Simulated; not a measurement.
The elements of this relaxed trial crystal are hidden behind letters.

```
lattice vectors (Å)
   6.3477    0.0000    0.0000
  -3.1738    5.4973    0.0000
   0.0000    0.0000    6.7578
fractional positions
X 0.0000 0.0000 0.0000
Z 0.0000 0.0000 0.5000
Q 0.5000 0.0000 0.5000
Q 0.0000 0.5000 0.5000
Q 0.5000 0.5000 0.5000
```

Computed with an electronic-structure code, DFT PBE, scalar-relativistic, plane waves, PAW. Plane waves to 420 eV, a 6×6×6 mesh through Γ for the 5-atom cell and 0.10 eV Gaussian smearing; no spin polarisation.

- Space group: P6/mmm (No. 191)
- Conventional cell: a = 6.348 Å, c = 6.758 Å
- Volume per atom: 47.16 Å³
- Density: 3.14 g/cm³
- Energy over the elements: −0.19 eV/atom
- Gap on the 6×6×6 mesh of the 5-atom cell: 0 eV (a metal)

Energies are uncorrected and count from the elements' standard states at the same level.

Q: X is an s-block element of period 6, Z is a p-block element of period 4 and Q is a p-block element of period 4. Which elements are they?

A: X = Cs, Z = Ge, Q = Br, so the formula is CsGeBr3. Density times volume gives a mean mass of 3.14 × 47.16/1.6605 = 89.2 u per atom, and this set has 89.0 u. Cs is surrounded by 2 Ge at 3.38 Å and 12 Br at 4.64 Å; Ge is surrounded by 6 Br at 3.17 Å and 2 Cs at 3.38 Å; Br is surrounded by 2 Ge at 3.17 Å and 4 Br at 3.17 Å. Other sets within the hints have nearly the same mass, so mass alone doesn't settle it; this one was computed.

A structure relaxed within its symmetry needn't be a true minimum.

Wall time of the runs with 5 atoms in the input, where recorded: PBE single point, 4.7 s; PBE cell relaxation (3 runs), 19 to 49 s each. They ran on one thread of Arm Neoverse V1. Launch command: `dft run input.yaml --threads 1 --pin off --max-ram 2048MiB --backend cpu --events-out ev --progress --plain --runs-dir out`. This isn't a like-for-like benchmark. The hosts were shared, and the program was a development build.
